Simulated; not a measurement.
Method: DFT PBE, scalar-relativistic, plane waves, PAW. Settings: cutoff 420 eV, Γ-centred meshes spaced at most about 0.3 Å⁻¹, and about 0.25 Å⁻¹ or finer for metals (2π included), Gaussian smearing. Collinear spin in cells that started with moments and kept them past the coarse steps, no spin elsewhere.

These are static total energies at zero pressure.

Two relaxed structures of CsScBr:

A. (site moments Sc 0.6 μB)

```yaml
crystal:
  lattice:
    - [3.83771, 0.00000, 0.00000]
    - [-1.91885, 3.32355, 0.00000]
    - [0.00000, 0.00000, 8.31987]
  atoms:
    - { symbol: Cs, position: [0.00000, 0.00000, 0.64227] }
    - { symbol: Sc, position: [0.33333, 0.66667, 0.06834] }
    - { symbol: Br, position: [0.66667, 0.33333, 0.28940] }
```

B. (site moments Cs 0.2; Sc 0.9 (×2) μB)

```yaml
crystal:
  lattice:
    - [5.50890, 0.00000, 0.00000]
    - [-2.75445, 4.77084, 0.00000]
    - [0.00000, 0.00000, 9.48717]
  atoms:
    - { symbol: Cs, position: [0.00000, 0.00000, 0.00000] }
    - { symbol: Cs, position: [0.00000, 0.00000, 0.50000] }
    - { symbol: Sc, position: [0.33333, 0.66667, 0.66154] }
    - { symbol: Sc, position: [0.33333, 0.66667, 0.33846] }
    - { symbol: Br, position: [0.66667, 0.33333, 0.27105] }
    - { symbol: Br, position: [0.66667, 0.33333, 0.72895] }
```

Question: Which form is favoured at zero pressure, and by what margin per atom?

Answer: A is lower, by 295 meV/atom. A has space group P3m1 (No. 156), 35.4 Å³/atom and no gap on its mesh; B has space group P-6m2 (No. 187), 41.6 Å³/atom and no gap. Counting Br atoms around Cs and Sc (those within 1.25 times the shortest such distance or 1.15 times the sum of covalent radii, 1.27 where that leaves under three), A has Cs 3, Sc 3 and B has Cs 6, Sc 3. The denser one is the lower, and pressure would at first widen the difference. In A, around Cs lie 3 Br at 3.68 Å, 6 Cs at 3.84 Å and 3 Sc at 4.18 Å; Sc is surrounded by 3 Br at 2.88 Å, 6 Sc at 3.84 Å and 3 Cs at 4.18 Å; Br is surrounded by 3 Sc at 2.88 Å and 3 Cs at 3.68 Å. In B, around Cs on its first site lie 6 Br at 4.09 Å, 6 Sc at 4.52 Å and 2 Cs at 4.74 Å; Sc is surrounded by 1 Sc at 3.07 Å, 3 Br at 3.24 Å, 3 Cs at 3.53 Å and 3 Cs at 4.52 Å; around Br lie 3 Sc at 3.24 Å, 3 Cs at 3.85 Å and 3 Cs at 4.09 Å; 1 more site not described. Both come from invented guesses. A third cell relaxed alike, in P4/nmm, lies 173 meV/atom below the lower of the two.

Another magnetic order may lie lower. Cells relaxed within their symmetry can be saddle points.

Time and hardware: 3 of the runs behind this (PBE cell relaxation; inputs of 3 to 6 atoms) took 1.7 to 10 min of wall time each, on one thread of Intel Xeon 6975P-C (Granite Rapids). Launch command: `dft run input.yaml --threads 1 --pin off --max-ram 2560MiB --backend cpu --events-out ev --progress --plain --runs-dir out`. The hosts were shared, and the program was a development build.
